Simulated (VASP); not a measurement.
Write the native input for VASP 6.6.1 that does the following.

| Item | Value |
| --- | --- |
| Task | single point |
| Functional | PBE |
| Potentials or basis | VASP PAW PBE potentials, release 64 (Al, P) |
| Cutoff | 520 eV |
| k mesh | 12 × 12 × 6 |
| Occupations | fermi-dirac, width 0.02 eV |
| Spin | no spin polarisation |
| Dipole correction | no |
| Further INCAR settings | ALGO = Normal; EDIFF = 1e-06; NBANDS = 16 |

The structure of AlP lies in POSCAR:

```
AlP
1.0
    4.0861527682      0.0000000000      0.0000000000
   -2.0430763841      3.5387121010      0.0000000000
    0.0000000000      0.0000000000      5.5019671630
Al P
2 2
Direct
    0.3333333333      0.6666666667      0.2500000000
    0.6666666667      0.3333333333      0.7500000000
    0.6666666667      0.3333333333      0.2500000000
    0.3333333333      0.6666666667      0.7500000000
```

The cell was built by a generator and needn't be a form met in nature.

The input as run:

INCAR

```
SYSTEM = AlP
ALGO = Normal
EDIFF = 1E-6
ENCUT = 520
GGA = PE
ISIF = 2
ISMEAR = -1
LASPH = .TRUE.
LCHARG = .FALSE.
LREAL = .FALSE.
LWAVE = .FALSE.
NBANDS = 16
NELM = 100
PREC = Accurate
SIGMA = 0.02
```

KPOINTS

```
k-points
0
G
  12 12 6
  0 0 0
```

Potentials or basis: VASP PAW PBE potentials, release 64 (Al, P).

Command:

```console
$ cat potpaw_PBE.64/Al/POTCAR potpaw_PBE.64/P/POTCAR > POTCAR
$ mpirun -np 1 vasp_std > vasp.out
```

It gave:

```
Pressure               : -0.1 GPa
Band gap on the k mesh : none (metal or under the smearing width)
```

Wall time 39 s on 1 thread of AMD EPYC 9R45 96-Core Processor (Zen 5), with other jobs on the host, peak memory 0.2 GiB.
